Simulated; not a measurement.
All numbers below come from DFT PBE, scalar-relativistic, plane waves, PAW. Several structures of Zn3In4O were relaxed, and the powder pattern of one of them was computed from 10° to 70° in 2θ (λ = 1.5406 Å; lines under 1 % are left out).

Cu Kα1 powder pattern (kinematic, no thermal factors).
```
2θ (°)  relative intensity
 15.88                   1
 21.23                   8
 26.62                   1
 27.24                  16
 27.77                   2
 29.29                 100
 31.69                   9
 32.08                   2
 34.79                  18
 37.61                  18
 38.46                  17
 38.91                   6
 39.29                   1
 40.43                   3
 42.27                  13
 42.57                  15
 43.23                   5
 44.74                  54
 47.06                   5
 47.77                   3
 51.28                   1
 51.85                   4
 55.22                   3
 56.20                  18
 56.94                  14
 60.76                   2
 60.87                   1
 63.55                   3
 64.63                  20
 65.97                   2
 67.81                   5
 67.92                   2
 69.60                  11
```

Question: Which structure gives it?
A.

Space group R3m:H (No. 160). a = 8.317 Å, b = 8.317 Å, c = 8.491 Å, α = 90.00°, β = 90.00°, γ = 120.00°
```
atom  site  symmetry       x       y       z
  Zn    9b        .m  0.2032  0.7968  0.6405
  In    3a        3m  0.0000  0.0000  0.6206
  In    9b        .m  0.7937  0.2063  0.5814
   O    3a        3m  0.0000  0.0000  0.8840
```

B.

Space group P-4m2 (No. 115). a = 3.271 Å, b = 3.271 Å, c = 16.728 Å, α = 90.00°, β = 90.00°, γ = 90.00°
```
atom  site  symmetry       x       y       z
  Zn    1d      -4m2  0.0000  0.0000  0.5000
  Zn    2e      2mm. 0.0000  0.0000  0.7705
  In    2g      2mm. 0.5000  0.0000  0.9079
  In    2g      2mm. 0.5000  0.0000  0.3641
   O    1a      -4m2  0.0000  0.0000  0.0000
```

C.

Space group P-3m1 (No. 164). a = 3.424 Å, b = 3.424 Å, c = 15.847 Å, α = 90.00°, β = 90.00°, γ = 120.00°
| atom | site | symmetry | x | y | z |
| --- | --- | --- | --- | --- | --- |
| Zn | 1b | -3m. | 0.0000 | 0.0000 | 0.5000 |
| Zn | 2d | 3m. | 0.6667 | 0.3333 | 0.2297 |
| In | 2d | 3m. | 0.3333 | 0.6667 | 0.3653 |
| In | 2d | 3m. | 0.6667 | 0.3333 | 0.9057 |
| O | 1a | -3m. | 0.0000 | 0.0000 | 0.0000 |

Answer: B. Its strongest line, at 2θ = 29.29°, has d = λ/(2 sin θ) = 3.046 Å and is the (1 0 2) reflection of the conventional P-4m2 cell with a = 3.271 Å, c = 16.728 Å. The others have their strongest lines at 34.6° (A); 34.7° (C).

The cells needn't be stable.
